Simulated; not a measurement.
Theory: DFT PBE, scalar-relativistic, plane waves, PAW. All cells share a 420 eV cutoff and Γ-centred k meshes spaced at most about 0.3 Å⁻¹ (about 0.25 or finer for metals, 2π included). No spin polarisation.

Temperature and zero-point effects are left out.

Question: Which of these relaxed structures of Ta2W3 is the lowest in energy?
A. Space group Fmmm (No. 69), orthorhombic, a = 3.213 Å, b = 4.603 Å, c = 22.819 Å. Ta is surrounded by 2 W at 2.80 Å, 6 Ta at 2.81–2.90 Å, 4 Ta at 3.21–3.34 Å and 2 W at 3.25 Å; W on a site of symmetry mm2 is surrounded by 6 W at 2.73–2.81 Å, 2 Ta at 2.80 Å, 4 W at 3.19–3.21 Å and 2 Ta at 3.25 Å; W on a site of symmetry mmm has 8 W at 2.73–2.81 Å and 6 W at 3.19–3.21 Å.
B. Space group R-3m (No. 166), trigonal, a = 3.050 Å, c = 32.372 Å. Ta has 6 W at 2.79–2.82 Å and 6 Ta at 3.05 Å; W on a site of symmetry 3m is surrounded by 3 W at 2.71 Å, 3 Ta at 2.82 Å and 6 W at 3.05 Å; around W on a site of symmetry -3m lie 6 Ta at 2.79 Å and 6 W at 3.05 Å.

Answer: A. The other, B, lies 0.38 eV/atom higher. Counting all near atoms (those within 1.25 times the shortest distance at each site; a plus sign parts nearer from farther groups): A has Ta 8+6, W 8+6; B has Ta 12, W 12. Both come from invented guesses. The lowest form computed isn't among them: it has Ta and W ordered on bcc sites, space group I4/mmm (No. 139), 16.8 Å³/atom and lies 69 meV/atom below the best shown.

These runs have no spin–orbit coupling, which can matter for Ta and W. Cells relaxed within their symmetry can be saddle points. Some types were kept out of the candidates beforehand, so the set may lack a known form.
